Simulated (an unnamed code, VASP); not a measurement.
AlP: VASP beside the unnamed code

```
CELL_PARAMETERS angstrom
3.89457 0.00000 0.00000
-1.94729 3.37280 0.00000
0.00000 0.00000 28.00000
ATOMIC_POSITIONS crystal
Al 0.33333 0.66667 0.50009
P 0.66667 0.33333 0.49991
```

The cell was built by a generator and needn't be a form met in nature.

Alike in both runs: functional LDA; k mesh 9 × 9 × 1; occupations gaussian, width 0.02 eV; no spin polarisation.

The unnamed code relaxed the structure, and its values are those at the end. VASP's run is a single point on that final structure, the one shown.

```csv
,VASP,unnamed code
version,VASP 6.6.1,unnamed code
potentials or method,"VASP PAW LDA potentials, release 64 (Al, P)","scalar-relativistic, plane waves, PAW"
plane-wave cutoff (eV),520,420
valence electrons in the cell,8,8
```

```tsv
	VASP	unnamed code	unnamed code less VASP
gap on the k mesh at the Fermi level (eV)	2.32	2.31	-0.010
least direct gap on the mesh (eV)	2.60	2.60	+0.003
```

Expect the measured gap to be larger: semilocal functionals such as LDA lack the derivative discontinuity.

Time and hardware:

- unnamed code: 20 s of wall time on 1 thread of an Intel Xeon 6975P-C (Granite Rapids), started by `dft run input.yaml --threads 1 --pin off --max-ram 3072MiB --backend cpu --events-out ev --progress --plain --runs-dir out`.

Each time is that of a single run on a shared host, so it is rough. The unnamed code's time covers its whole relaxation, of 7 steps. The unnamed code was a development build. These times show the scale of the cost.
